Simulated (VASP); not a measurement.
Crystal: AlO.

```
CELL_PARAMETERS angstrom
2.76919 0.00000 0.00000
0.00000 2.76919 0.00000
0.00000 0.00000 2.76919
ATOMIC_POSITIONS crystal
Al 0.50000 0.50000 0.50000
O 0.00000 0.00000 0.00000
```

The cell was built by a generator and needn't be a form met in nature.

* Program: VASP 6.6.1
* Task: single point
* Functional: PBE
* Potentials or basis: VASP PAW PBE potentials, release 64 (Al, O)
* Cutoff: 520 eV
* k mesh: 10 × 10 × 10
* Occupations: fermi-dirac, width 0.05 eV
* Spin: no spin polarisation

On this cell: pressure -0.1 GPa; largest force zero by symmetry; band gap on the k mesh none (metal or under the smearing width).

The same run follows on a disturbed copy (atoms moved at random, drawn with an rms of 0.05 Å):

```
Al O
1.0
     2.76919    0.00000    0.00000
     0.00000    2.76919    0.00000
     0.00000    0.00000    2.76919
Al O
1 1
Cartesian
  1.3506 1.3663 1.3732
  0.0009 0.0080 -0.0481
```

Task: What changes?

Result: The energy (extrapolated to zero smearing) moves by -4.7 meV/atom; pressure -0.1 GPa; largest force 0.329 eV/Å; band gap on the k mesh none (metal or under the smearing width).

Forces in eV/Å, atoms in the order of the input:
```
Al  -0.201 -0.152  0.212
O    0.201  0.152 -0.212
```

The energy falls, though the first cell shows no forces: that form is unstable against this distortion, unless noise or another electronic state is at work.

Caveats: an odd number of electrons without spin polarisation forces a metal; a magnetic or distorted state may lie lower.

Of two timed runs behind this (PBE single point; inputs of 2 atoms), the shorter needed 4.8 s of wall time and the longer 31 s, on one MPI rank of Intel Xeon 6975P-C (Granite Rapids). Launch command: `mpirun -np 1 vasp_std > vasp.out`. The hosts were shared with other jobs.
